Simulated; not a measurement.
CuSn2: computed properties

Level of theory: DFT PBE, scalar-relativistic, plane waves, PAW.

Plane waves to 420 eV, a k mesh through Γ of 12×12×4 on the computed 6-atom cell and Gaussian smearing (0.10 eV); no spin polarisation.

The structure is relaxed at this level of theory with its symmetry kept, and needn't be the ground state of this composition.

```xyz
6
Lattice="3.3867 0.0000 0.0000 -1.6933 2.9329 0.0000 0.0000 0.0000 13.8053" Properties=species:S:1:pos:R:3 pbc="T T T"
Cu    0.0000    1.9553    6.1472
Cu    1.6933    0.9776    7.6581
Sn    0.0000    1.9553    9.5634
Sn    0.0000    1.9553    1.3663
Sn    1.6933    0.9776   12.4390
Sn    1.6933    0.9776    4.2419
```

```json
{
  "Space group": "P-3m1 (No. 164)",
  "Volume per atom": "22.85 Å³",
  "Formation energy from the elements' standard states (uncorrected)": "+0.166 eV/atom",
  "Kohn–Sham band gap": "none (metal)",
  "Density of states at the Fermi level": "3.0 states/eV per cell",
  "Orbital (Löwdin) character within 0.5 eV of the Fermi level": "Sn 5p 68 %, Sn 5s 12 %, Cu 3d 8 %, unprojected 6 %",
  "Bader charge by site (e)": "Cu (2 in the cell) -0.15, Sn (2 in the cell) 0.12, Sn (2 in the cell) 0.03"
}
```

The cell was found from a structure generator's guess, not taken from experiment. Löwdin shares on free-atom orbitals overweight diffuse shells.

Wall times with 6 atoms in the input, where recorded: PBE single point, 69 s; PBE cell relaxation, 2.2 min. They ran on one thread of Intel Xeon 6975P-C (Granite Rapids). The times give a sense of scale, and aren't a controlled comparison. The hosts were shared, so the times are rough. The program was a development build.
